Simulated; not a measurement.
## What DFT gives for GdBi₂BrO₄

```yaml
crystal:
  lattice:
    - [5.27957, 0.00000, 0.00000]
    - [-0.29192, -9.20918, 0.00000]
    - [0.00000, 0.00000, 10.77717]
  atoms:
    - { symbol: O, position: [0.12089, 0.84030, 0.19568] }
    - { symbol: O, position: [0.61450, 0.84567, 0.19666] }
    - { symbol: O, position: [0.10904, 0.14721, 0.19364] }
    - { symbol: O, position: [0.60957, 0.14822, 0.19314] }
    - { symbol: Br, position: [0.87081, 0.49689, 0.07394] }
    - { symbol: Gd, position: [0.87177, 0.99651, 0.06205] }
    - { symbol: Bi, position: [0.36788, 0.71821, 0.06004] }
    - { symbol: Bi, position: [0.36926, 0.27678, 0.06646] }
```

The numbers come from plane-wave PAW DFT: r2SCAN, collinear spin, 500 eV, 4×2×1 (shifted by 0.5, 0, 0 steps) k points, fermi-dirac occupations (width 0.019 eV). Nothing was relaxed.

Magnetic state (reached from a saved solution, and it need not be the lowest): O1 down, O2 down, O3 down, O4 down, Gd6 up.

(1) Where is the largest force?

(2) Describe some of the short contacts.

(3) Give the spin moments.

(4) Metal or insulator?

Origin: a slab in vacuum, so it need not be a known compound. Caveats: the exchange-correlation potential is rough where the density is thin; semilocal functionals often miss the gap of such magnets; the k mesh is coarse if the cell is a metal; atoms or cell far from equilibrium; stress is the mean over slab and vacuum; f shells without a U or exact exchange are poorly placed.

Results:

(1) The largest is on Gd6: 5.97 eV/Å, components (-0.09, -0.14, 5.96). It makes 52° with the line to a nearest neighbour, O3 at 2.32 Å.

(2) O–Bi at 2.23 Å: least valence density 0.58 e/Å³ and ELF 0.31 there. O–Gd at 2.32 Å: least valence density 0.47 e/Å³ and ELF 0.20 there. O–O at 2.60 Å: least valence density 0.14 e/Å³ and ELF 0.06 there. These are pseudo-fields; inside the PAW spheres they differ from the all-electron ones.

(3) O1 -0.56, O2 -0.47, O3 -0.40, O4 -0.45, Gd6 +7.26 μB of spin moment in Bader basins; net size 6.50 μB a cell.

(4) It is a metal, with about 3.2 states/eV a cell as the mean within 0.25 eV of the Fermi level, mostly O p (51 %) and Bi p (35 %).

Cost: the run behind this (8 atoms in its input) took 3.8 min on one thread (processor not recorded). The program was a development build.
